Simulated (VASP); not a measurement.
Set up this calculation in VASP 6.6.1, as the native input.

| Quantity | Value |
| --- | --- |
| Task | single point |
| Functional | HSE(alpha, omega) |
| Potentials or basis | VASP PAW PBE potentials, release 64 (Zr_sv, S) |
| Cutoff | 520 eV |
| k mesh | 4 × 4 × 4 |
| Occupations | fermi-dirac, width 0.05 eV |
| Spin | no spin polarisation |
| Screening parameter | 0.6 |
| Grid for exact exchange (PRECFOCK) | Fast |
| Further INCAR settings | ALGO = Normal; EDIFF = 1e-07 |

ZrS2:

```
Zr S
1.0
     4.27540    0.00000    0.00000
    -2.13770    3.70261    0.00000
     0.00000    0.00000    3.60900
Zr S
1 2
Direct
  0.66667 0.33333 0.50000
  0.00000 0.00000 0.50000
  0.33333 0.66667 0.00000
```

The cell was built by a generator and needn't be a form met in nature.

The input as run:

POSCAR

```
ZrS2
1.0
    4.2754000000      0.0000000000      0.0000000000
   -2.1377000000      3.7026100000      0.0000000000
    0.0000000000      0.0000000000      3.6090000000
Zr S
1 2
Direct
    0.6666700000      0.3333300000      0.5000000000
    0.0000000000      0.0000000000      0.5000000000
    0.3333300000      0.6666700000      0.0000000000
```

INCAR.step1

```
SYSTEM = ZrS2
PREC = Accurate
ENCUT = 520
EDIFF = 1E-5
ISMEAR = -1
SIGMA = 0.05
LREAL = .False.
LASPH = .True.
NELM = 80
ALGO = Normal
ISIF = 2
LWAVE = .True.
GGA = PE
```

INCAR.step2

```
SYSTEM = ZrS2
PREC = Accurate
ENCUT = 520
EDIFF = 1E-7
ISMEAR = -1
SIGMA = 0.05
LREAL = .False.
LASPH = .True.
NELM = 80
ALGO = Normal
ISIF = 2
LWAVE = .False.
LCHARG = .False.
GGA = PE
LHFCALC = .True.
HFSCREEN = 0.6
AEXX = 0.25
PRECFOCK = Fast
ISTART = 1
```

KPOINTS

```
Automatic mesh
0
Gamma
  4 4 4
  0 0 0
```

Potentials or basis: VASP PAW PBE potentials, release 64 (Zr_sv, S).

Run with:

```console
$ cat potpaw_PBE.64/Zr_sv/POTCAR potpaw_PBE.64/S/POTCAR > POTCAR
$ cp INCAR.step1 INCAR
$ mpirun -np 1 vasp_std > vasp.out
$ cp INCAR.step2 INCAR
$ mpirun -np 1 vasp_std > vasp.out
```

It gave:

```json
{
  "Pressure": "-1.2 GPa",
  "Band gap on the k mesh": "0.19 eV, direct"
}
```

Caveat: the k mesh is coarse (spacing up to 0.44 Å⁻¹), so the values aren't converged, least of all with exact exchange; the PAW data sets were made with another functional, which shifts forces and pressure a little.

Wall time 6.8 min on 1 thread of AMD EPYC 9R45 (Zen 5) (shared host), peak memory 0.25 GiB.
